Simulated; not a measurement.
The guess for SiSe2 was made by a generator: 4-connected net, bridging atoms on its edges, bridges bent (Ia-3, No. 206). Lengths were set from tabulated atomic sizes, so they are only a guess.

```
CELL_PARAMETERS angstrom
-5.60381 5.60381 5.60381
5.60381 -5.60381 5.60381
5.60381 5.60381 -5.60381
ATOMIC_POSITIONS crystal
Si 0.20600 0.20600 0.20600
Si 0.50000 0.00000 0.29400
Si 0.29400 0.50000 0.00000
Si 0.00000 0.29400 0.50000
Si 0.79400 0.79400 0.79400
Si 0.50000 0.00000 0.70600
Si 0.70600 0.50000 0.00000
Si 0.00000 0.70600 0.50000
Se 0.32177 0.07177 0.25000
Se 0.25000 0.32177 0.07177
Se 0.07177 0.25000 0.32177
Se 0.00000 0.00000 0.00000
Se 0.42823 0.75000 0.17823
Se 0.75000 0.17823 0.42823
Se 0.50000 0.00000 0.50000
Se 0.17823 0.42823 0.75000
Se 0.50000 0.50000 0.00000
Se 0.00000 0.50000 0.50000
Se 0.67823 0.92823 0.75000
Se 0.75000 0.67823 0.92823
Se 0.92823 0.75000 0.67823
Se 0.57177 0.25000 0.82177
Se 0.25000 0.82177 0.57177
Se 0.82177 0.57177 0.25000
```

Level of theory: DFT PBE, scalar-relativistic, plane waves, PAW. Cutoff 420 eV, Gaussian smearing, Γ-centred meshes. Cell and atoms relax first on a coarse mesh and then on a finer one. In between, the cell is made exact in the group found at 0.06 Å. In metals the finer mesh still leaves noise of several meV/atom or more. The steps can't lower the symmetry of their start. No spin polarisation.

A guess keeps its type if space group and coordination stay and the shape of the cell changes little (axis ratios within about 15 %, angles within 6°); the volume may change.

Q: Will the relaxed cell still be of the starting type?

A: It keeps its type. The symmetry stays Ia-3 (No. 206). The volume per atom grows by 55.3 %, from 29.3 to 45.5 Å³. The shortest distance goes from 2.00 Å (Si–Se) to 2.32 Å (Si–Se). Counting neighbours within 15 % of an atom's shortest distance, the start has Se 2, Si 4 and the end Se 2, Si 4.

The last run used a 4×4×4 mesh for its 24-atom cell and Gaussian smearing of 0.10 eV. Symmetry constrained the relaxation, so the result can be a saddle point. Another cell of SiSe2 relaxed alike, in P4_122, lies 0.47 eV/atom lower, so this cell isn't the stable form at this level.

Wall time of the runs, where recorded: PBE single point (24 atoms), 27 s; PBE cell relaxation (3 runs, 12 to 24 atoms), 4.5 to 9.5 min each. They ran on one thread of Arm Neoverse V1. Launch command: `dft run input.yaml --threads 1 --pin off --max-ram 2560MiB --backend cpu --events-out ev --progress --plain --runs-dir out`. This isn't a like-for-like benchmark. The hosts were shared with other jobs. The program was a development build.
